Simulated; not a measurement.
All numbers below come from an electronic-structure code, DFT PBE, scalar-relativistic, plane waves, PAW. All cells share a 420 eV cutoff and Γ-centred k meshes spaced at most about 0.3 Å⁻¹ (about 0.25 or finer for metals, 2π included). No spin polarisation.

Temperature and zero-point effects are left out.

Question: Order these relaxed structures of Be₃C by energy, lowest first, with the energy over the lowest of them.
1.

```xyz
4
Lattice="0.0000 1.9905 4.8775 1.7435 0.0000 4.8775 1.7435 1.9905 0.0000" Properties=species:S:1:pos:R:3 pbc="T T T"
Be    1.7435    1.9905    1.7418
Be    1.7435    1.9905    8.0132
Be    1.7435    1.9905    4.8775
C     0.0000    0.0000    0.0000
```

2.

```xyz
4
Lattice="0.0000 2.4872 2.4872 2.4872 0.0000 2.4872 2.4872 2.4872 0.0000" Properties=species:S:1:pos:R:3 pbc="T T T"
Be    2.4872    2.4872    2.4872
Be    1.2436    1.2436    1.2436
Be    3.7308    3.7308    3.7308
C     0.0000    0.0000    0.0000
```

Answer: 1 (0 meV/atom), 2 (684 meV/atom). Forms: cell 1 Fmmm; cell 2 BiF3 (D0_3) type, Fm-3m. Counting Be atoms around C (those within 1.25 times the shortest such distance or 1.15 times the sum of covalent radii, 1.27 where that leaves under three; a plus sign parts nearer from farther groups; the shortest distance is added where it exceeds 1.18 times the sum of covalent radii): cell 1 has C 4+2; cell 2 has C 8+6 from 2.2 Å. Both come from invented guesses. The lowest form computed isn't among them: it has space group P4_2/mmc (No. 131), 9.8 Å³/atom and lies 207 meV/atom below the best shown. Even the lowest of the cells shown lies +0.44 eV/atom against the elements.

Cells relaxed within their symmetry can be saddle points. Some types were kept out of the candidates beforehand, so the set may lack a known form.
